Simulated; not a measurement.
**LaGa2 (AlB2 type): zero-pressure volume and bulk modulus with rPW86-PBE + rVV10**

What volume and stiffness does rPW86-PBE + rVV10 give for LaGa2 (AlB2 type)?

Method: DFT rPW86-PBE + rVV10, scalar-relativistic, plane waves, PAW.

2 further runs of the same task are left out: 2 set aside as unsound or not needed.

## (1) The structure to begin with

It takes space group P6/mmm (No. 191, hexagonal). Conventional cell: a = 4.303 Å, b = 4.303 Å, c = 4.437 Å, α = 90.00°, β = 90.00°, γ = 120.00°. La (site symmetry 6/mmm) is surrounded by 12 Ga at 3.33 Å. Ga (site symmetry -6m2) is surrounded by 3 Ga at 2.48 Å.

As a file:

```
La Ga
1.0
     4.30334    0.00000    0.00000
    -2.15167    3.72680    0.00000
     0.00000    0.00000    4.43716
La Ga
1 2
Direct
  0.00000 0.00000 0.00000
  0.33333 0.66667 0.50000
  0.66667 0.33333 0.50000
```

At PBE, an earlier run found 1.28 GPa for this cell of 23.721 Å³/atom (8×8×6 mesh), a metal on this mesh.

## (2) At the given cell

File input.yaml:

```yaml
crystal:
  lattice:
    - [4.3033393601, 0.0, 0.0]
    - [-2.1516696801, 3.726801207, 0.0]
    - [0.0, 0.0, 4.4371601256]
  atoms:
    - { symbol: La, position: [0.0, 0.0, 0.0] }
    - { symbol: Ga, position: [0.3333333333, 0.6666666667, 0.5] }
    - { symbol: Ga, position: [0.6666666667, 0.3333333333, 0.5] }
basis:
  ecutwfc: 420
  ecutrho_ratio: 4
kpoints:
  mp_grid: { grid: [8, 8, 6] }
hamiltonian:
  xc: { exchange: rpw86, correlation: pbe }
  dispersion: rvv10
scf:
  occupations: { method: gaussian, width: 0.05 }
output:
  forces: true
  stress: true
  eigenvalues: true
relax:
  f_tol: 0.02
  max_steps: 40
  cell: { stress_tol: 0.2, fix: [volume] }
```

On the command line:

```sh
dft run input.yaml --threads 4 --pin off --max-ram 6144MiB --backend cpu --events-out ev --progress --plain --runs-dir out
```

Output (excerpt; [...] marks lines left out):

```text
Warning: RAYON_NUM_THREADS=4 ignored (pool sized by the plan → 4); use --threads N
[...]
Pseudopotentials: kind: paw
Pseudopotential: La, paw, valence charge 11, recommended cutoff 420 eV (normal), La.paw
Pseudopotential: Ga, paw, valence charge 13, recommended cutoff 420 eV (normal), Ga.paw
Functional definition: unnamed
[...]
Crystal: 3 atoms, lattice volume = 71.162 Å³
Basis set: ecut = 420 eV, 1413 PW (Γ), exchange–correlation on 60×60×60 points (8 copies of the dense FFT grid, shifted against one another)
Bands: 23, of which v1, the nominal top of the filled ones, is band 19 counted from 1 (18 counted from 0)
Symmetry: 24 space group operations
Space group: P6/mmm (ITA 191), of the structure as read, at distance tolerance 4.1e-5 Å
[...]
  P = ⅓ Tr σ = 2.2399 GPa (22.399 kbar)
--- Band table (eV; the first three rows and the last of 40) ---
[... band rows left out ...]
[...]
--- Relaxed structure (2 steps of the walk, 2 accepted, 1 SCFs on fresh bases) ---
  F+E_penalty+E_count = -13924.47023021 eV   max|allowed force component| = 2.159e-16 eV/Å   (the final SCF, on the basis selected at the relaxed cell)
  cell:  # Å, volume = 71.1618 Å³
    - [4.310308504425788, 2.8914446755353073e-11, 1.1180358234114998e-46]
    - [-2.1551542522379346, 3.732836662966386, 1.4433771490743103e-35]
    - [0.0, 1.7184966882889401e-35, 4.422823235336504]
  atoms:
    - { symbol: La, position: [1.0862374264025087e-35, 2.296792387450219e-35, 0.0] }
    - { symbol: Ga, position: [0.3333333333333333, 0.6666666666666667, 0.5000000000000001] }
    - { symbol: Ga, position: [0.6666666666666667, 0.33333333333333337, 0.5000000000000001] }
```

Wall time 4.5 s (4 threads of Arm Neoverse V1, shared host); peak memory 0.46 GiB.

Relaxation path:

```
step  energy from step 1 (meV/atom)  largest force component (eV/Å)  pressure (GPa)  volume (Å³/atom)
   1                            0.0                           0.000            2.30            23.721
   2                           -0.1                           0.000            2.24            23.721
   3                           -0.1                           0.000            2.24            23.721
```

Step 1 is the start. Step 3 repeats the geometry before it on a plane-wave basis chosen anew for the final cell, which leaves the energy as it was. The run keeps the 24 symmetry operations that it found, so it can't reach a distortion that breaks them.

In short: volume 23.721 Å³/atom, pressure 2.24 GPa, no gap.

## (3) Stepping to 24.075 Å³/atom

input.yaml: that of step 2 with these lines changed.

```diff
@@ -2,5 +2,5 @@
   lattice:
-    - [4.3033393601, 0.0, 0.0]
-    - [-2.1516696801, 3.726801207, 0.0]
-    - [0.0, 0.0, 4.4371601256]
+    - [4.3316576139, 0.0, 0.0]
+    - [-2.165828807, 3.7513255341, 0.0]
+    - [0.0, 0.0, 4.4447296342]
   atoms:
@@ -24,4 +24,4 @@
 relax:
-  f_tol: 0.02
+  f_tol: 0.01
   max_steps: 40
-  cell: { stress_tol: 0.2, fix: [volume] }
+  cell: { stress_tol: 0.1, fix: [volume] }
```

On the command line:

```sh
dft run input.yaml --threads 4 --pin off --max-ram 6144MiB --backend cpu --events-out ev --progress --plain --runs-dir out
```

Output:

```text
Warning: RAYON_NUM_THREADS=4 ignored (pool sized by the plan → 4); use --threads N
Engine: dft, aarch64-unknown-linux-gnu
[... 4 set-up lines as earlier in the session ...]
  exchange = rpw86_x
  correlation = pbe_c + rvv10(6.3, 0.0093)
Crystal: 3 atoms, lattice volume = 72.224 Å³
Basis set: ecut = 420 eV, 1437 PW (Γ), exchange–correlation on 60×60×60 points (8 copies of the dense FFT grid, shifted against one another)
Bands: 23, of which v1, the nominal top of the filled ones, is band 19 counted from 1 (18 counted from 0)
[... 1 set-up line as earlier in the session ...]
Space group: P6/mmm (ITA 191), of the structure as read, at distance tolerance 4.2e-5 Å
k-points: 40 of 384
Non-local potential: La, projectors of the file, l = 0: 3, l = 1: 2, l = 2: 2, l = 3: 3
Non-local potential: Ga, projectors of the file, l = 0: 2, l = 1: 2, l = 2: 3, l = 3: 1
PAW form: soft (Blöchl's): semilocal exchange-correlation on the pseudo side does not see the compensation charge
rVV10 density: all electrons in the spheres
PAW frozen core: La, regenerated for the run's functional, and the local potential with it (the file was generated under x = pbe(κ = 0.804, μ = 0.2195149727645171), c = pbe(β = 0.06672455060314922))
PAW frozen core: Ga, regenerated for the run's functional, and the local potential with it (the file was generated under x = pbe(κ = 0.804, μ = 0.2195149727645171), c = pbe(β = 0.06672455060314922))
PAW one-centre angular grid: La, 590 points (default); XC on 96 Gauss nodes
PAW one-centre angular grid: Ga, 590 points (default); XC on 64 Gauss nodes
Initial density: superposition of atomic densities (neutral atoms: chi_scale 0, normalization atom), corrected by the library's trained network
Initial wavefunctions: pseudopotential atomic-orbital guess
Functional: x = rpw86, c = pbe(β = 0.06672455060314922) + rvv10(b = 6.3, C = 0.0093)
SCF iter   1: F=—  HF=-13924.488679 eV  |F-HF|=—  |Δ(HF+E_count)|=         —  Δρ=9.77e-3  dr2=4.53e-2  ethr=1.77e-3  ⟨swp⟩=5.3  Hψ=3787  notcnv=0
preconditioner: auto → Resta (q_TF=auto, 2.440 Å⁻¹)  ε∞=4.7  [insulator: Δε(μ)=0.169 eV  Ē_g=13.456 eV  σ=0.050 eV  W_gap=0.56  n_scr=20 (ndim 8)  ℏωp=25.8 eV  f_vac=0.000  D(μ)=3.17/eV (n_scr^D=20)  ε∞_Penn≈4.7]
SCF iter   2: F=—  HF=-13924.479651 eV  |F-HF|=—  |Δ(HF+E_count)|=   9.03e-3  Δρ=2.78e-3  dr2=9.71e-3  ethr=1.23e-4  ⟨swp⟩=2.8  Hψ=2040  notcnv=0  defer=17
preconditioner: auto → Kerker (q_TF=auto, 2.440 Å⁻¹)  [metal: Δε(μ)=0.029 eV  Ē_g=13.498 eV  σ=0.050 eV  W_gap=0.30  n_scr=20 (ndim 8)  ℏωp=25.8 eV  f_vac=0.000  D(μ)=3.05/eV (n_scr^D=20)]
SCF iter   3: F=—  HF=-13924.480964 eV  |F-HF|=—  |Δ(HF+E_count)|=   1.31e-3  Δρ=1.80e-3  dr2=2.71e-3  ethr=2.62e-5  ⟨swp⟩=2.1  Hψ=1660  notcnv=0  defer=17
SCF iter   4: F=—  HF=-13924.481413 eV  |F-HF|=—  |Δ(HF+E_count)|=   4.49e-4  Δρ=3.22e-4  dr2=9.83e-5  ethr=7.33e-6  ⟨swp⟩=2.1  Hψ=1390  notcnv=0  defer=17
SCF iter   5: F=—  HF=-13924.481390 eV  |F-HF|=—  |Δ(HF+E_count)|=   2.38e-5  Δρ=6.36e-5  dr2=3.08e-6  ethr=2.66e-7  ⟨swp⟩=2.0  Hψ=1632  notcnv=0  defer=17
SCF iter   6: F=—  HF=-13924.481393 eV  |F-HF|=—  |Δ(HF+E_count)|=   3.32e-6  Δρ=1.74e-5  dr2=5.25e-7  ethr=8.33e-9  ⟨swp⟩=2.0  Hψ=1544  notcnv=0  defer=17
SCF iter   7: F=-13924.481393 eV  HF=-13924.481393 eV  |F-HF|=1.25e-8  |Δ(HF+E_count)|=   3.94e-8  Δρ=6.37e-6  dr2=6.74e-8  ethr=2.70e-10  ⟨swp⟩=7.3  Hψ=4267  notcnv=0
SCF 1 converged in 7 iterations: F = -13924.481393 eV  dr2 = 6.74e-8
relax step   1: F+E_penalty+E_count = -13924.48139304 eV  Δ(F+E_penalty+E_count) = +0.000e0 eV  max|allowed force component| = 6.785e-17 eV/Å  Δτ_max = 0.0000 Å  P = +1.144 GPa  Ω = 72.224 Å³  fix = [volume]  reactions: volume +1.144 GPa  (7 SCF iters, dr2 threshold 1.00e-7 eV, accepted)
rVV10 density: all electrons in the spheres
Initial density: handed on by an earlier stage of this run
Initial wavefunctions: those handed on with the density
iter 1 solved again at ethr=3.72e-8 eV; its pass at ethr=3.10e-3 eV (dr2=1.38e-5 eV) is discarded
SCF iter   1: F=—  HF=-13924.481480 eV  |F-HF|=—  |Δ(HF+E_count)|=         —  Δρ=1.09e-4  dr2=1.61e-5  ethr=3.72e-8  ⟨swp⟩=2.8  Hψ=5944  notcnv=0
preconditioner: auto → Kerker (q_TF=auto, 2.440 Å⁻¹)  [metal: Δε(μ)=0.038 eV  Ē_g=13.393 eV  σ=0.050 eV  W_gap=0.40  n_scr=20 (ndim 8)  ℏωp=25.8 eV  f_vac=0.000  D(μ)=2.78/eV (n_scr^D=20)]
SCF iter   2: F=—  HF=-13924.481478 eV  |F-HF|=—  |Δ(HF+E_count)|=   1.74e-6  Δρ=6.50e-5  dr2=5.95e-6  ethr=3.72e-8  ⟨swp⟩=1.9  Hψ=1012  notcnv=0
SCF iter   3: F=—  HF=-13924.481477 eV  |F-HF|=—  |Δ(HF+E_count)|=   1.00e-6  Δρ=1.46e-5  dr2=2.06e-7  ethr=1.61e-8  ⟨swp⟩=2.0  Hψ=1099  notcnv=0
SCF iter   4: F=—  HF=-13924.481477 eV  |F-HF|=—  |Δ(HF+E_count)|=   1.36e-8  Δρ=7.93e-6  dr2=2.73e-8  ethr=1.40e-10  ⟨swp⟩=6.3  Hψ=4345  notcnv=0
SCF iter   5: F=-13924.481477 eV  HF=-13924.481477 eV  |F-HF|=6.36e-9  |Δ(HF+E_count)|=   2.54e-8  Δρ=2.80e-6  dr2=4.88e-9  ethr=7.37e-11  ⟨swp⟩=4.0  Hψ=3065  notcnv=0
SCF 2 converged in 5 iterations: F = -13924.481477 eV  dr2 = 4.88e-9
relax step   2: F+E_penalty+E_count = -13924.48147715 eV  Δ(F+E_penalty+E_count) = -8.411e-5 eV  max|allowed force component| = 2.220e-16 eV/Å  Δτ_max = 0.0000 Å  P = +1.171 GPa  Ω = 72.224 Å³  energy of the carried Pulay correction = -2.305e-6 eV  fix = [volume]  reactions: volume +1.171 GPa  (5 SCF iters, dr2 threshold 5.18e-8 eV, accepted)
rVV10 density: all electrons in the spheres
Initial wavefunctions: pseudopotential atomic-orbital guess (no wavefunctions were taken with the density)
iter 1 solved again at ethr=4.01e-8 eV; its pass at ethr=3.10e-3 eV (dr2=1.48e-5 eV) is discarded
SCF iter   1: F=—  HF=-13924.481477 eV  |F-HF|=—  |Δ(HF+E_count)|=         —  Δρ=2.73e-5  dr2=1.84e-8  ethr=4.01e-8  ⟨swp⟩=3.2  Hψ=6536  notcnv=0
preconditioner: auto → Kerker (q_TF=auto, 2.440 Å⁻¹)  [metal: Δε(μ)=0.038 eV  Ē_g=13.390 eV  σ=0.050 eV  W_gap=0.41  n_scr=20 (ndim 8)  ℏωp=25.8 eV  f_vac=0.000  D(μ)=2.77/eV (n_scr^D=20)]
SCF iter   2: F=—  HF=-13924.481477 eV  |F-HF|=—  |Δ(HF+E_count)|=   7.96e-8  Δρ=1.39e-5  dr2=6.10e-9  ethr=4.98e-11  ⟨swp⟩=2.1  Hψ=1660  notcnv=0
SCF iter   3: F=—  HF=-13924.481478 eV  |F-HF|=—  |Δ(HF+E_count)|=   1.28e-6  Δρ=8.64e-7  dr2=5.98e-10  ethr=1.65e-11  ⟨swp⟩=2.1  Hψ=1614  notcnv=0
SCF iter   4: F=—  HF=-13924.481478 eV  |F-HF|=—  |Δ(HF+E_count)|=   1.62e-9  Δρ=5.03e-7  dr2=1.65e-10  ethr=1.00e-12  ⟨swp⟩=5.1  Hψ=3486  notcnv=0
SCF iter   5: F=-13924.481478 eV  HF=-13924.481478 eV  |F-HF|=3.46e-11  |Δ(HF+E_count)|=  4.26e-10  Δρ=2.43e-7  dr2=2.71e-11  ethr=1.00e-12  ⟨swp⟩=4.1  Hψ=3314  notcnv=0
SCF 3 converged in 5 iterations: F = -13924.481478 eV  dr2 = 2.71e-11
relax step   3: F+E_penalty+E_count = -13924.48147824 eV  Δ(F+E_penalty+E_count) = -1.094e-6 eV  max|allowed force component| = 1.974e-16 eV/Å  Δτ_max = 0.0000 Å  P = +1.172 GPa  Ω = 72.224 Å³  fix = [volume]  reactions: volume +1.172 GPa  stress off target by 1.48e-2 GPa on what of the cell is left free  SCF on the basis re-selected at this cell (its energy is not comparable with the rows above)  (5 SCF iters)
basis re-selected at this cell: Δ(F+E_penalty+E_count) = -1.094e-6 eV, ΔP = +0.000 GPa vs the last step (what re-selecting the basis moved, of the pressure what is left beyond the Pulay correction that the steps carried, after the strain that the cell walked since its last selection, with what the two solves' SCF thresholds leave and, on support functions, any second-order correction that the steps lacked; it is no measure of the basis error at this ecutwfc). This SCF's stress stands 1.48e-2 GPa from its target on what of the cell is left free (relax.cell.stress_tol is 1.00e-1 GPa) and its largest allowed force component is 1.97e-16 eV/Å (relax.f_tol is 1.00e-2 eV/Å): within both
SCF converged after 5 iterations
Free energy (F): -13924.481478 eV
Harris-Foulkes:  -13924.481478 eV  (|F-HF|=3.46e-11)
Internal energy: -13924.478019 eV  (E = F + TS)
E sigma→0 (E₀):  -13924.479749 eV
Entropy (-TS):   -0.003459 eV (-1.153 meV/atom)
Fermi energy:    10.359661 eV
--- Per-component energies (eV) ---
  E_band       = -90.266661
  E_kinetic    = 423.934707
  E_local      = -4391.585141  (includes V_loc(G=0)·N_el)
  E_nonlocal   = 927.420525
  E_hartree    = 2044.277617
  E_xc         = -270.834608
  E_vxc        = -263.829136  (∫ρ·V_xc dr)
  E_paw        = -9503.729247  (= ΣΔE_a)
  E_vpaw       = -874.764487  (= ΣTr[D̂ρ^β])
  E_aug_tail   = 0.002031  (compensation charges beyond the density's cutoff)
  E_ewald      = -3152.027820
  E_core_change = -1.936083  (= ΣΔE_core)
  E_smearing   = -0.003459  (= −TS)
  E_closure    = -0.000000  (closes the sum)
  Σ components = -13924.481478   (vs F -13924.481478, Δ=0.00e0)
--- Forces (eV/Å), atoms counted from 1 ---
  atom   1  La     0.00000000     0.00000000     0.00000000
  atom   2  Ga     0.00000000    -0.00000000     0.00000000
  atom   3  Ga    -0.00000000     0.00000000     0.00000000
  max |Σ_I F_I| component: 5.55e-17 eV/Å
--- Stress (GPa, compression-positive) ---
        1.164158      -0.000000       0.000000
        0.000000       1.164158       0.000000
        0.000000       0.000000       1.186387
  P = ⅓ Tr σ = 1.1716 GPa (11.716 kbar)
--- Band table (eV; the first three rows and the last of 40) ---
  k-point 0: bands = ["-22.0934", "-5.8316", "-5.6558", "-5.6558", "-3.9930", "-3.9359", "-3.9359", "-3.8975", "-3.8975", "-3.7519", "-3.7519", "-3.6742", "-3.6742", "-3.6266", "1.4510", "9.7950", "9.7950", "10.1727", "10.3741", "10.6942", "12.2480", "12.2480", "12.4643"]
  k-point 1: bands = ["-22.0909", "-5.9076", "-5.6508", "-5.6508", "-3.9876", "-3.9358", "-3.9358", "-3.8989", "-3.8989", "-3.7608", "-3.7608", "-3.6656", "-3.6656", "-3.6245", "1.6851", "8.9627", "9.9616", "9.9616", "10.8455", "11.2266", "12.1090", "12.1090", "12.4393"]
  k-point 2: bands = ["-22.0860", "-6.0517", "-5.6407", "-5.6407", "-3.9778", "-3.9356", "-3.9356", "-3.9017", "-3.9017", "-3.7753", "-3.7753", "-3.6519", "-3.6519", "-3.6205", "2.2107", "7.6627", "10.4040", "10.4040", "11.2774", "11.6593", "11.6593", "12.0226", "12.3135"]
  k-point 39: bands = ["-22.0584", "-5.9900", "-5.9010", "-5.8236", "-4.1407", "-4.0067", "-3.9687", "-3.9362", "-3.7774", "-3.7424", "-3.6575", "-3.6404", "-3.6354", "-3.4932", "3.7826", "4.6244", "8.6502", "9.6717", "9.9604", "12.3390", "12.3413", "12.4860", "12.4945"]
--- Relaxed structure (2 steps of the walk, 2 accepted, 1 SCFs on fresh bases) ---
  F+E_penalty+E_count = -13924.48147824 eV   max|allowed force component| = 1.974e-16 eV/Å   (the final SCF, on the basis selected at the relaxed cell)
  cell:  # Å, volume = 72.2244 Å³
    - [4.328172963395911, 2.8844450506493815e-11, 0.0]
    - [-2.1640864817229355, 3.7483077382594123, 0.0]
    - [0.0, 0.0, 4.451889497865646]
  atoms:
    - { symbol: La, position: [2.137794249317481e-35, 5.7044427120894365e-36, 0.0] }
    - { symbol: Ga, position: [0.3333333333333333, 0.6666666666666667, 0.5] }
    - { symbol: Ga, position: [0.6666666666666667, 0.33333333333333337, 0.5] }
```

Run time: 4.8 s. Hardware: 4 threads of Arm Neoverse V1, shared host; peak memory 0.46 GiB.

Relaxation path:

```
step  energy from step 1 (meV/atom)  largest force component (eV/Å)  pressure (GPa)  volume (Å³/atom)
   1                            0.0                           0.000            1.14            24.075
   2                            0.0                           0.000            1.17            24.075
   3                            0.0                           0.000            1.17            24.075
```

Step 1 is the start. Step 3 repeats the geometry before it on a plane-wave basis chosen anew for the final cell, which leaves the energy as it was. The run keeps the 24 symmetry operations that it found, so it can't reach a distortion that breaks them.

Result: volume 24.075 Å³/atom, pressure 1.17 GPa, no gap.

## (4) Stepping to 24.499 Å³/atom

input.yaml: that of step 3 with these lines changed.

```diff
@@ -2,5 +2,5 @@
   lattice:
-    - [4.3316576139, 0.0, 0.0]
-    - [-2.165828807, 3.7513255341, 0.0]
-    - [0.0, 0.0, 4.4447296342]
+    - [4.3534631133, 0.0, 0.0]
+    - [-2.1767315567, 3.7702096505, 0.0]
+    - [0.0, 0.0, 4.4779025416]
   atoms:
```

On the command line:

```sh
dft run input.yaml --threads 4 --pin off --max-ram 6144MiB --backend cpu --events-out ev --progress --plain --runs-dir out
```

Output (excerpt; [...] marks lines left out):

```text
Warning: RAYON_NUM_THREADS=4 ignored (pool sized by the plan → 4); use --threads N
[...]
[... 4 set-up lines as earlier in the session ...]
[...]
Crystal: 3 atoms, lattice volume = 73.498 Å³
[...]
  cell:  # Å, volume = 73.4979 Å³
    - [4.3481782321386415, 2.883244779007128e-11, 1.2443115745975579e-46]
    - [-2.1740891160942906, 3.7656328092001576, 1.625120593705517e-35]
    - [0.0, 1.930166306791158e-35, 4.4887942590010965]
  atoms:
    - { symbol: La, position: [-2.2608429055660865e-35, -4.3987996107881023e-35, 0.0] }
    - { symbol: Ga, position: [0.3333333333333333, 0.6666666666666666, 0.49999999999999994] }
    - { symbol: Ga, position: [0.6666666666666667, 0.33333333333333326, 0.49999999999999994] }
```

Wall time 4.8 s (4 threads of Arm Neoverse V1, shared host); peak memory 0.46 GiB.

How the relaxation went:

| step | energy from step 1 (meV/atom) | largest force component (eV/Å) | pressure (GPa) | volume (Å³/atom) |
| --- | --- | --- | --- | --- |
| 1 | 0.0 | 0.000 | -0.03 | 24.499 |
| 2 | -0.1 | 0.000 | 0.01 | 24.499 |
| 3 | -0.1 | 0.000 | 0.01 | 24.499 |

Step 1 is the start. Step 3 repeats the geometry before it on a plane-wave basis chosen anew for the final cell, which leaves the energy as it was.

Read off: volume 24.499 Å³/atom, pressure 0.01 GPa, a metal on this mesh.

(Continued in part 2 of 3.)
